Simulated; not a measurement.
## Forms of Ga2BSb3: one energy to predict

Level of theory: DFT PBE, scalar-relativistic, plane waves, PAW. All cells share a 420 eV cutoff and Γ-centred k meshes spaced at most about 0.3 Å⁻¹ (about 0.25 or finer for metals, 2π included). No spin polarisation.

All energies are static (0 K, no zero-point motion). Rows are sorted by volume; energies count from the lowest form computed. Coordination counts Sb atoms around B and Ga (those within 1.25 times the shortest such distance or 1.15 times the sum of covalent radii; a plus sign parts nearer from farther groups; the shortest distance is added where it is long for a bond). The table shows 5 of 9 forms computed.

```tsv
row	form	source	atoms	coordination	V (Å³/atom)	gap on mesh (eV)	ΔE (meV/atom)
1	P6/mmm	invented	6	Ga 2+3, B 2+6 from 2.8 Å	21.5	0	413
2	P-6m2	invented	6	Ga 9 from 3.3 Å, B 5 from 3.0 Å	22.6	0	537
3	I-4m2	invented	6	Ga 4, B 4	25.7	0	0
4	P6/mmm	invented	6	Ga 6, B 12 from 4.0 Å	27.3	0	858
5	P4/mmm	invented	6	Ga 2+4, B 2 from 2.8 Å	27.8	0	?
```

The cell of row 5:

```
CELL_PARAMETERS angstrom
5.44540 0.00000 0.00000
0.00000 5.44540 0.00000
0.00000 0.00000 5.61924
ATOMIC_POSITIONS crystal
Ga 0.00000 0.50000 0.00000
Ga 0.50000 0.00000 0.00000
B 0.50000 0.50000 0.50000
Sb 0.00000 0.00000 0.74442
Sb 0.00000 0.00000 0.25558
Sb 0.50000 0.50000 0.00000
```

Q: How far above the lowest form does the open row lie?

A: 0.80 eV/atom, which puts it above row 2 and below row 4. Counting Sb atoms around B and Ga, row 5 has Ga 2+4, B 2 from 2.8 Å and the lowest form (row 3) has Ga 4, B 4. Row 5 holds Sb–Sb chains (shortest 2.75 Å); in the lowest form (row 3) the shortest Sb–Sb distance is 3.84 Å.

An observed structure of this formula, if there is one, may be missing.

These runs have no spin–orbit coupling, which can matter for Sb. Cells relaxed within their symmetry can be saddle points. Some structure types and database cells were kept out of the candidates from the start, so a known form may be missing.
